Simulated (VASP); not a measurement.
# SiC in VASP: single point with PBE

Aim: the single point of SiC with PBE.

Everything below comes from runs of VASP 6.6.1. Logs are shortened: lines on timing, memory, paths and dates and some standing lists are left out, and cuts for length are marked.

### 1 The slab as given

The cell holds a slab with vacuum, 8 atoms: a = 6.257 Å, b = 6.257 Å, c = 21.080 Å, α = 90.00°, β = 90.00°, γ = 120.00°.

The cell was built by a generator and needn't be a form met in nature.

### 2 Single point, PBE

INCAR

```
SYSTEM = SiC
PREC     = Accurate       ! precision mode
ENCUT    = 520            ! plane-wave cutoff, eV
EDIFF    = 1E-6           ! SCF threshold, eV
ISMEAR   = 0              ! smearing method
SIGMA    = 0.04           ! smearing width, eV
LREAL    = .False.        ! projectors in reciprocal space
LASPH    = .True.         ! aspherical terms in the spheres
NELM     = 100            ! most SCF steps
ALGO     = Fast           ! electronic algorithm
ISIF     = 2              ! what is computed and relaxed
LWAVE    = .False.        ! write WAVECAR
LCHARG   = .False.        ! write CHGCAR
LDIPOL   = .True.       
IDIPOL   = 3            
DIPOL    = 0.5 0.5 0.647
GGA      = PE             ! functional
NBANDS   = 26             ! bands
```

KPOINTS

```
regular mesh
0
Gamma
  6 6 1
  0 0 0
```

POSCAR

```
SiC
1.0
    0.0000000000      6.2572776122      0.0000000000
   -5.4189613707     -3.1286388061      0.0000000000
    0.0000000000      0.0000000000     21.0800000000
Si C
4 4
Direct
    0.1666666667      0.3333333333      0.6463149691
    0.1657415620      0.8324537319      0.6463086075
    0.6660652315      0.3330521174      0.6470879970
    0.6657935131      0.8333781373      0.6463178207
    0.3327463020      0.1656147816      0.6473873806
    0.3327371587      0.6663914448      0.6468200765
    0.8335071697      0.1671756681      0.6473987912
    0.8319436256      0.6663675450      0.6473914468
```

Potentials or basis: VASP PAW PBE potentials, release 64 (Si, C).

On the command line:

```console
$ cat potpaw_PBE.64/Si/POTCAR potpaw_PBE.64/C/POTCAR > POTCAR
$ mpirun -np 1 vasp_std > vasp.out
```

OUTCAR:

```text
SYSTEM = SiC
   PREC = Accurate
   ENCUT = 520
   EDIFF = 1E-6
   ISMEAR = 0
   LREAL = .False.
   LASPH = .True.
   NELM = 100
   ISIF = 2
   GGA = PE

 ion  position               nearest neighbor table
   1  0.167  0.333  0.646-   6 1.80   7 1.81   5 1.81   3 3.13   2 3.13   4 3.13   4 3.13   2 3.13
                             3 3.13
   2  0.166  0.832  0.646-   6 1.80   5 1.81   8 1.81   3 3.13   1 3.13   4 3.13   4 3.13   1 3.13
                             3 3.13
   3  0.666  0.333  0.647-   8 1.81   7 1.81   5 1.81   4 3.13   2 3.13   1 3.13   1 3.13   2 3.13
                             4 3.13
   4  0.666  0.833  0.646-   6 1.80   8 1.81   7 1.81   3 3.13   1 3.13   2 3.13   2 3.13   1 3.13
                             3 3.13
   5  0.333  0.166  0.647-   2 1.81   3 1.81   1 1.81
   6  0.333  0.666  0.647-   4 1.80   2 1.80   1 1.80
   7  0.834  0.167  0.647-   1 1.81   3 1.81   4 1.81
   8  0.832  0.666  0.647-   4 1.81   3 1.81   2 1.81

  LATTYP: Found a hexagonal cell.
 ALAT       =     6.2572776122
 C/A-ratio  =     3.3688772189

  Lattice vectors:

 A1 = (   0.0000000000,   6.2572776122,   0.0000000000)
 A2 = (  -5.4189613707,  -3.1286388061,   0.0000000000)
 A3 = (   0.0000000000,   0.0000000000,  21.0800000000)

Analysis of symmetry for initial positions (statically):
=====================================================================
 Subroutine PRICEL returns:
 Original cell was already a primitive cell.

 Routine SETGRP: Setting up the symmetry group for a
 hexagonal supercell.

 Subroutine GETGRP returns: Found  1 space group operations
 (whereof  1 operations were pure point group operations)
 out of a pool of 24 trial point group operations.

The static configuration has the point symmetry C_1 .

Analysis of symmetry for dynamics (positions and initial velocities):
=====================================================================
 Subroutine PRICEL returns:
 Original cell was already a primitive cell.

 Routine SETGRP: Setting up the symmetry group for a
 hexagonal supercell.

 Subroutine GETGRP returns: Found  1 space group operations
 (whereof  1 operations were pure point group operations)
 out of a pool of 24 trial point group operations.

The dynamic configuration has the point symmetry C_1 .

 Subroutine INISYM returns: Found  1 space group operations
 (whereof  1 operations are pure point group operations),
 and found     1 'primitive' translations
[... 115 lines left out ...]
   EMIN   =  10.00;   EMAX   =-10.00  energy-range for DOS
   EFERMI =   0.00;   METHOD = LEGACY
   ISMEAR =     0;   SIGMA  =   0.04  broadening in eV -4-tet -1-fermi 0-gaus
   EFERMI_NEDOS =   21; number of points for ismear=-14 and -15
   IALGO  =     68    algorithm
   IMIX   =      4    mixing-type and parameters
     AMIX     =   0.40;   BMIX     =  1.00
     AMIX_MAG =   1.60;   BMIX_MAG =  1.00
  volume/ion in A,a.u.               =      89.35       602.95
  Fermi-wavevector in a.u.,A,eV,Ry     =   0.581301  1.098499  4.597550  0.337910
  Thomas-Fermi vector in A             =   1.625752
   LORBIT       =      0    0 simple, 1 ext, 2 COOP (PROOUT), +10 PAW based schemes
   GGA     = PE    functional components
   LHFCALC =     F    Hartree Fock is set to
   AEXX    =    0.0000 exact exchange contribution
   IVDW    =     0    specifies the selected vdW correction
   LEPSILON=     F    determine dielectric tensor
   LRPA    =     F    only Hartree local field effects (RPA)
 non-spin polarized calculation
 RMM-DIIS sequential band-by-band and
 Gauss-broadening in eV      SIGMA  =   0.04
  energy-cutoff  :      520.00
  volume of cell :      714.78
 maximum number of plane-waves:     19268
 NGX is ok and might be reduce to    48
   NGX = 23   NGY = 23   NGZ = 79

 dipolmoment           0.000000      0.000000     -0.000000 electrons x Angstroem

 number of electron      32.0000002 magnetization

 dipolmoment           0.000000      0.000000      0.014253 electrons x Angstroem

 Free energy of the ion-electron system (eV)
  ---------------------------------------------------
  ext. energy  EPLUGINS =         0.00000000
  ---------------------------------------------------
  free energy    TOTEN  =       -56.15976433 eV

  energy without entropy =      -56.15976433  energy(sigma->0) =      -56.15976433

 E-fermi :  -3.3166     XC(G=0):  -2.0644

 val. band max:       -3.4961175959   @ k =   0.3333   0.3333   0.0000
 cond. band min:      -1.0481908907   @ k =   0.3333   0.3333   0.0000
 fundamental gap:      2.4479267052
 Fermi energy:        -3.3166490124

 k-point     1 :       0.0000    0.0000    0.0000
  band No.  band energies     occupation
      1     -17.0583      2.00000
      2     -14.2068      2.00000
      3     -14.1892      2.00000
      4     -14.1892      2.00000
      5     -11.3287      2.00000
      6     -11.3286      2.00000
[... 569 lines left out ...]
     25       2.8127      0.00000
     26       2.8150      0.00000

------------------------ aborting loop because EDIFF is reached ----------------------------------------

 vacuum level on the upper side and lower side of the slab       (xc-potential included)        -0.109        -0.181

  FORCE on cell =-STRESS in cart. coord.  units (eV):
  Direction    XX          YY          ZZ          XY          YZ          ZX
  --------------------------------------------------------------------------------------
  -------------------------------------------------------------------------------------
  Total       -4.9031768     -4.9033395     -0.0289236     -0.0000546      0.0000000      0.0000175
  in kB      -10.9904645    -10.9908294     -0.0648323     -0.0001223      0.0000000      0.0000393
  external PRESSURE =      -7.3487087 kB  Pullay stress =       0.0000000 kB

 VOLUME and BASIS-vectors are now :
 -----------------------------------------------------------------------------
  energy-cutoff  :      520.00
  volume of cell :      714.78
      direct lattice vectors                 reciprocal lattice vectors
     0.000000000  6.257277612  0.000000000    -0.092268604  0.159813910  0.000000000
    -5.418961371 -3.128638806  0.000000000    -0.184537208  0.000000000  0.000000000
     0.000000000  0.000000000 21.080000000     0.000000000  0.000000000  0.047438330

 POSITION                                       TOTAL-FORCE (eV/Angst)
 -----------------------------------------------------------------------------------
     -1.80632      0.00000     13.62432         0.066302      0.031089      0.116176
     -4.51103     -1.56736     13.62419        -0.006431     -0.072781      0.116939
     -1.80480      3.12576     13.64061         0.000279     -0.000078      0.011842
     -4.51604      1.55872     13.62438        -0.059946      0.041884      0.115865
     -0.89746      1.56394     13.64693        -0.062462     -0.048171     -0.092681
     -3.61115     -0.00287     13.63497         0.000233     -0.000218     -0.082187
     -0.90592      4.69245     13.64717         0.073049     -0.030033     -0.093107
     -3.61102      3.12088     13.64701        -0.011024      0.078307     -0.092847
 -----------------------------------------------------------------------------------
    total drift:                               -0.000062      0.000131     -0.000157

  FREE ENERGIE OF THE ION-ELECTRON SYSTEM (eV)
  ---------------------------------------------------
  free  energy   TOTEN  =       -56.1597643259 eV

  energy  without entropy=      -56.1597643259  energy(sigma->0) =      -56.15976433

 vacuum level on the upper side and lower side of the slab         1.494         1.419
```

OSZICAR:

```text
N       E                     dE             d eps       ncg     rms          rms(c)
DAV:   1     0.235525150954E+03    0.23553E+03   -0.94273E+03  1088   0.823E+02
DAV:   2    -0.134239760772E+02   -0.24895E+03   -0.23561E+03  1688   0.176E+02
DAV:   3    -0.640585451245E+02   -0.50635E+02   -0.49810E+02  1542   0.803E+01
[... 16 lines left out ...]
RMM:  20    -0.561597536232E+02   -0.24857E-04   -0.94204E-06  1330   0.127E-02    0.263E-03
RMM:  21    -0.561597588418E+02   -0.52187E-05   -0.16969E-06  1102   0.563E-03    0.216E-03
RMM:  22    -0.561597616976E+02   -0.28557E-05   -0.56016E-07  1024   0.308E-03    0.468E-04
RMM:  23    -0.561597633526E+02   -0.16550E-05   -0.22861E-07   974   0.213E-03    0.650E-04
RMM:  24    -0.561597643259E+02   -0.97332E-06   -0.39919E-08   754   0.119E-03
   1 F= -.56159764E+02 E0= -.56159764E+02  d E =-.226778E-11
```

Wall time 9.4 min (1 thread of Intel Xeon 6975P-C (Granite Rapids), shared host); peak memory 0.92 GiB.

What came out:

- Free energy: -56.1598 eV
- Largest force: 0.138 eV/Å
- Band gap on the k mesh: 2.45 eV

Forces on the atoms (eV/Å):
```
Si   0.066  0.031  0.116
Si  -0.006 -0.073  0.117
Si   0.000  0.000  0.012
Si  -0.060  0.042  0.116
C   -0.062 -0.048 -0.093
C    0.000  0.000 -0.082
C    0.073 -0.030 -0.093
C   -0.011  0.078 -0.093
```

Levels at points of the mesh, in eV from the valence-band top:
```tsv
k point	band 12	band 13	band 14	band 15	band 16	band 17	band 18	band 19	band 20	band 21
(0.00, 0.00, 0.00)	-1.38	-1.38	-0.70	-0.68	-0.68	2.47	2.47	2.48	3.01	3.66
(0.50, 0.00, 0.00)	-2.65	-2.24	-2.22	-0.88	-0.87	3.28	3.30	4.03	4.04	5.34
(0.00, 0.50, 0.00)	-2.65	-2.24	-2.22	-0.88	-0.87	3.28	3.30	4.03	4.04	5.34
(0.50, 0.50, 0.00)	-2.65	-2.24	-2.22	-0.88	-0.87	3.28	3.30	4.03	4.04	5.34
```
